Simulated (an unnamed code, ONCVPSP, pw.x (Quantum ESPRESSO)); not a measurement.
**carbon: does the ONCV potential hold in the solid?**

carbon (C), optimised norm-conserving Vanderbilt (ONCV), made with ONCVPSP 4.0.1 (PBEsol, scalar-relativistic). Core [He], reference 2s2 2p2. Waves: 2s: rc 0.95 bohr, ncon 4, nbas 7, qcut 8.3 1/bohr, local; 2p: rc 2.05 bohr, ncon 4, nbas 7, qcut 8.3 1/bohr, 2 projectors, debl 2 Ha; d scattering state at 0.05 Ha: rc 2.20 bohr, ncon 4, nbas 8, qcut 5.2 1/bohr, 2 projectors, debl 1.4 Ha. Local part: the s channel. Core correction: none.

Crystal test: fcc C in pw.x 7.5, no spin, 18³ k-points, Fermi–Dirac smearing 0.01 Ry, cutoffs 65/260 Ry. The reference is all-electron LAPW (unnamed code) with the same functional, mesh and smearing; V0 and B0 come from Birch–Murnaghan fits to the pressures at five volumes. Errors are pseudo minus all-electron; Δ is the rms difference of the E(V) curves that follow from these fits, minima aligned, over ±6 % about the mean V0. Mesh and smearing are coarse, so the numbers serve the comparison and aren't converged zero-temperature values; the lattice is a test structure that the element need not adopt.

```tsv
V (Å³/atom)	P all-electron (GPa)	P pseudo (GPa)
6.796	5.38	4.65
6.975	0.61	-0.00
7.154	-3.62	-4.13
7.333	-7.38	-7.81
7.512	-10.73	-11.09
```

All-electron: a0 = 3.037 Å (V0 = 7.00 Å³/atom), B0 = 172.8 GPa.

Pseudopotential: mean pressure error (GPa): -0.53; a0 (Å): 3.033; a0 error (%): -0.12; B0 error (%): -1.2; Δ (meV/atom): 0.9. The largest radius (2.20 bohr) exceeds half the bond length (2.04 bohr), so the spheres overlap, which is one possible source of error among others.

Question: At the middle volume, how do free energy and pressure move when the wave cutoff is lowered (ecutrho kept at four times it)?

Answer:

```
cutoff (Ry)  shift of F (meV/atom)  shift of P (GPa)
         29                 +540.0            -39.66
         39                  +80.9             -9.33
         52                   +4.8             -0.99
```

Input at the middle volume:

```
&control
  calculation='scf', prefix='x', pseudo_dir='./', outdir='./tmp', tstress=.true., disk_io='none'
/
&system
  ibrav=0, nat=1, ntyp=1, ecutwfc=65, ecutrho=260, nbnd=9,
  occupations='smearing', smearing='fd', degauss=0.01
/
&electrons
  conv_thr=1e-09, mixing_beta=0.4, electron_maxstep=70
/
ATOMIC_SPECIES
C 1.0 C.UPF
CELL_PARAMETERS angstrom
  0.00000000 1.52934798 1.52934798
  1.52934798 0.00000000 1.52934798
  1.52934798 1.52934798 0.00000000
ATOMIC_POSITIONS crystal
C 0.0000 0.0000 0.0000
K_POINTS automatic
18 18 18 0 0 0
```

```bash
pw.x < C.scf.in > C.scf.out
```

Lines of the output:

```
Message from routine setup:
     using ibrav=0 with symmetry is DISCOURAGED, use correct ibrav instead
     lattice parameter (alat)  =       4.0871  a.u.
     unit-cell volume          =      48.2776 (a.u.)^3
     number of electrons       =         4.00
     number of Kohn-Sham states=            9
     kinetic-energy cutoff     =      65.0000  Ry
     charge density cutoff     =     260.0000  Ry
     scf convergence threshold =      1.0E-09
     Exchange-correlation= PBESOL
     number of k points=   195  Fermi-Dirac smearing, width (Ry)=  0.0100
     iteration #  1     ecut=    65.00 Ry     beta= 0.40
     total energy              =     -11.03202408 Ry
     estimated scf accuracy    <       0.00079086 Ry
     iteration #  2     ecut=    65.00 Ry     beta= 0.40
     total energy              =     -11.03198541 Ry
     estimated scf accuracy    <       0.00023438 Ry
     iteration #  3     ecut=    65.00 Ry     beta= 0.40
     total energy              =     -11.03199788 Ry
     estimated scf accuracy    <       0.00000314 Ry
     iteration #  4     ecut=    65.00 Ry     beta= 0.40
     the Fermi energy is    10.8059 ev
!    total energy              =     -11.03199798 Ry
     estimated scf accuracy    <          8.1E-10 Ry
     smearing contrib. (-TS)   =      -0.00169997 Ry
     The total energy is F=E-TS. E is the sum of the following terms:
     one-electron contribution =       4.47943884 Ry
     hartree contribution      =       0.35715202 Ry
     xc contribution           =      -3.17544360 Ry
     ewald contribution        =     -12.69144528 Ry
     convergence has been achieved in   4 iterations
          total   stress  (Ry/bohr**3)                   (kbar)     P=      -41.35
     Message from routine punch:
     Nothing written, as per user request (disk_io='none')
```

The run at the middle volume (195 k-points, 4 iterations) took about 4.7 s on one core of a shared host (Intel(R) Xeon(R) 6975P-C, 192 threads, 378 GiB, load 75).
